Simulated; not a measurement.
Level of theory: DFT PBE, scalar-relativistic, plane waves, PAW. All cells share a 420 eV cutoff and Γ-centred k meshes spaced at most about 0.3 Å⁻¹ (about 0.25 or finer for metals, 2π included). No spin polarisation.

These are static total energies at zero pressure.

Two relaxed structures of Sn2TeAs4:

A.

```cif
data_structure
_symmetry_space_group_name_H-M 'I-42m'
_symmetry_Int_Tables_number 121
_cell_length_a 5.7517
_cell_length_b 5.7517
_cell_length_c 11.7769
_cell_angle_alpha 90.000
_cell_angle_beta 90.000
_cell_angle_gamma 90.000
_cell_volume 389.61
loop_
_atom_site_label
_atom_site_type_symbol
_atom_site_symmetry_multiplicity
_atom_site_Wyckoff_symbol
_atom_site_fract_x
_atom_site_fract_y
_atom_site_fract_z
_atom_site_occupancy
Sn1 Sn 4 d 0.00000 0.50000 0.25000 1
Te1 Te 2 b 0.50000 0.50000 0.00000 1
As1 As 8 i 0.16726 0.16726 0.11005 1
```

B.

```cif
data_structure
_symmetry_space_group_name_H-M 'P-42m'
_symmetry_Int_Tables_number 111
_cell_length_a 5.7846
_cell_length_b 5.7846
_cell_length_c 5.9971
_cell_angle_alpha 90.000
_cell_angle_beta 90.000
_cell_angle_gamma 90.000
_cell_volume 200.67
loop_
_atom_site_label
_atom_site_type_symbol
_atom_site_symmetry_multiplicity
_atom_site_Wyckoff_symbol
_atom_site_fract_x
_atom_site_fract_y
_atom_site_fract_z
_atom_site_occupancy
Sn1 Sn 2 f 0.50000 0.00000 0.50000 1
Te1 Te 1 a 0.00000 0.00000 0.00000 1
As1 As 4 n 0.68808 0.68808 0.22100 1
```

Task: Which form is favoured at zero pressure, and by what margin per atom?

Result: A is lower, by 52 meV/atom. A has space group I-42m (No. 121), 27.8 Å³/atom and no gap on its mesh; B has space group P-42m (No. 111), 28.7 Å³/atom and no gap. Counting As atoms around Sn and Te (those within 1.25 times the shortest such distance or 1.15 times the sum of covalent radii, 1.27 where that leaves under three), A and B both have Sn 4, Te 4. Even the lower one lies +0.06 eV/atom against the reference forms of the elements (uncorrected), so neither is stable at this level. Both come from invented guesses. The lowest form computed isn't among them: it has space group Fmm2 (No. 42), 34.8 Å³/atom and lies 21 meV/atom below the best shown.

These runs have no spin–orbit coupling, which can matter for Te. The zero gap of P-42m may come from the functional, which often closes small gaps. Cells relaxed within their symmetry can be saddle points. Some types were kept out of the candidates beforehand, so the set may lack a known form.
